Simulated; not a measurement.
# Relaxing an invented Sn4AsSe structure

These are results of an electronic-structure code, DFT PBE, scalar-relativistic, plane waves, PAW, not measurements. Cutoff 420 eV, Gaussian smearing, Γ-centred meshes. Cell and atoms relax first on a coarse mesh, the cell is then made exact in the group found at 0.06 to 0.08 Å, and last on a converged mesh; the steps can't lower the symmetry of their start. No spin polarisation.

A trial structure of Sn4AsSe was built thus: random cell by space group and Wyckoff sites (P4mm, No. 99). Its size is a rough estimate.

```
Sn As Se
1.0
     5.96726    0.00000    0.00000
     0.00000    5.96726    0.00000
     0.00000    0.00000    5.34939
Sn As Se
4 1 1
Cartesian
  4.1665 4.1665 1.0899
  1.8008 1.8008 1.0899
  1.8008 4.1665 1.0899
  4.1665 1.8008 1.0899
  2.9836 2.9836 1.9263
  0.0000 0.0000 1.9310
```

Energies over the elements count from the elements' standard structures at the same level, with no fitted energy shifts. The references include grey tin.

Q: What does it relax into?

A: The symmetry goes from P4mm (No. 99) to P4/mmm (No. 123). The volume per atom shrinks by 8.0 %, from 31.7 to 29.2 Å³. The shortest distance goes from 1.87 Å (Sn–As) to 3.07 Å (Sn–As). The end is written in a standard setting, so origin, axes and order of atoms can differ from the start's. Conventional cell: a = 6.508 Å, c = 4.139 Å. Sn has 2 As at 3.07 Å, 2 Se at 3.12 Å and 4 Sn at 3.20–3.30 Å; around As lie 8 Sn at 3.07 Å; around Se lie 8 Sn at 3.12 Å.

Space group P4/mmm (No. 123). a = 6.508 Å, b = 6.508 Å, c = 4.139 Å, α = 90.00°, β = 90.00°, γ = 90.00°
| atom | site | symmetry | x | y | z |
| --- | --- | --- | --- | --- | --- |
| Sn | 4j | m.2m | 0.7461 | 0.7461 | 0.0000 |
| As | 1d | 4/mmm | 0.5000 | 0.5000 | 0.5000 |
| Se | 1b | 4/mmm | 0.0000 | 0.0000 | 0.5000 |

Q: How does it come out in energy, and is it a metal?

A: The energy over the elements is +0.02 eV/atom and the gap on the 6×6×8 mesh of the 6-atom cell is 0 eV (a metal).

The formation energy is too near zero to say whether this cell lies below the elements.

The last run used Gaussian smearing of 0.10 eV. For metals, differences of a few meV/atom aren't resolved. An odd number of electrons in the primitive cell allows no gap without spin; a larger cell or a magnetic state could open one. The cell is a metal run without spin; a magnetic state may lie lower. The reference forms of As and Se are held partly by dispersion forces, which this level lacks. A structure relaxed within its symmetry needn't be a true minimum. Another cell of the same search, in Pm, lies 126 meV/atom lower, so this cell isn't the stable form at this level.

Time and hardware: 3 of the runs behind this (PBE cell relaxation; inputs of 6 atoms) took 1.8 to 2.2 min of wall time each, on 1 to 4 threads of Arm Neoverse V2. Launch command of the longest: `dft run input.yaml --threads 1 --pin off --max-ram 2560MiB --backend cpu --events-out ev --progress --plain --runs-dir out`. The hosts were shared, and the program was a development build.
